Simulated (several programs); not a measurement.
SrCl₂ (1T monolayer) from semi-empirical methods to plane-wave DFT

SrCl₂ (1T monolayer), relaxed with r2SCAN in the unnamed code, was computed with several methods. In-plane lattice: a = 4.432 Å, b = 4.432 Å, γ = 120.0°; thickness between the outer nuclei 2.79 Å. Sr has 6 Cl at 2.91 Å; Cl has 3 Sr at 2.91 Å. Spin-unpolarised throughout. Whether this structure exists isn't addressed.

```yaml
crystal:
  lattice:
    - [4.43155, 0.00000, 0.00000]
    - [-2.21578, 3.83784, 0.00000]
    - [0.00000, 0.00000, 30.64340]
  atoms:
    - { symbol: Sr, position: [0.00000, 0.00000, 0.29370] }
    - { symbol: Cl, position: [0.33333, 0.66667, 0.33915] }
    - { symbol: Cl, position: [0.66667, 0.33333, 0.24826] }
```
Periodic in the plane only; c spans the vacuum.

Gaps and times are for a single point on this cell. Times are rough, from shared hosts (AMD EPYC 7R13 Processor; Arm Neoverse V1; NVIDIA H100 80GB HBM3), and each method has its own mesh and cell size. PM6 (MOPAC), PM7 (MOPAC), GFN1-xTB (tblite), GFN2-xTB (tblite) treat a cluster of cells at its zone centre, which samples few k points: where these miss a band edge, the gap comes out too large for that reason alone. Gaps from k meshes are read at a limited set of points (mesh, symmetry points, PBE's band edges), so each method's own least gap may be somewhat smaller. xTB and the PM methods were fitted mostly to molecules, and can miss a solid's gap by electronvolts. Minimal bases can be far off for gaps. Times of the plane-wave ladder aren't listed, since it ran on unlike processors and cards. d marks a direct gap, i an indirect one (no mark: not told apart), a dash a value that wasn't computed or didn't pass its checks.

| method | kind | gap (eV) | atoms computed | processor time |
| --- | --- | --- | --- | --- |
| PM6 (MOPAC) | semi-empirical | 10.48 | cluster | – |
| PM7 (MOPAC) | semi-empirical | 10.89 | cluster | – |
| GFN1-xTB (tblite) | tight binding | 4.71 | cluster | – |
| GFN2-xTB (tblite) | tight binding | 3.28 | cluster | – |
| light PBE (260 eV and a coarse mesh) | light plane-wave | 5.80 i | 3 | 3.6 s |
| LDA | semilocal | 5.50 i | 3 | – |
| PBE | semilocal | 5.80 i | 3 | – |
| PBE+SOC | semilocal | 5.80 i | 3 | – |
| PBE/single zeta (GPAW) | small basis | 5.76 i | 3 | – |
| r2SCAN | semilocal | 6.61 i | 3 | – |
| LC-ωPBE | hybrid | 12.20 i | 3 | – |
| HSE06 | hybrid | 7.11 i | 3 | – |
| PBE0 | hybrid | 7.85 i | 3 | – |
| r2SCAN0 | hybrid | 8.31 i | 3 | – |
| HSE06+SOC | hybrid | 7.10 i | 3 | – |

Against HSE06 (7.11 eV) and with closed or daggered gaps left aside, the nearest gap at the points sampled is that of HSE06+SOC (-0.01 eV) and the farthest that of LC-ωPBE (+5.09 eV). HSE06 is only a yardstick of convenience: for gaps this wide it usually falls short of measured ones, so a larger value can be the better one.

Runs without a result: GLLB-SC (GPAW) (single point, out of time).

Only the rows marked +SOC include spin-orbit coupling.
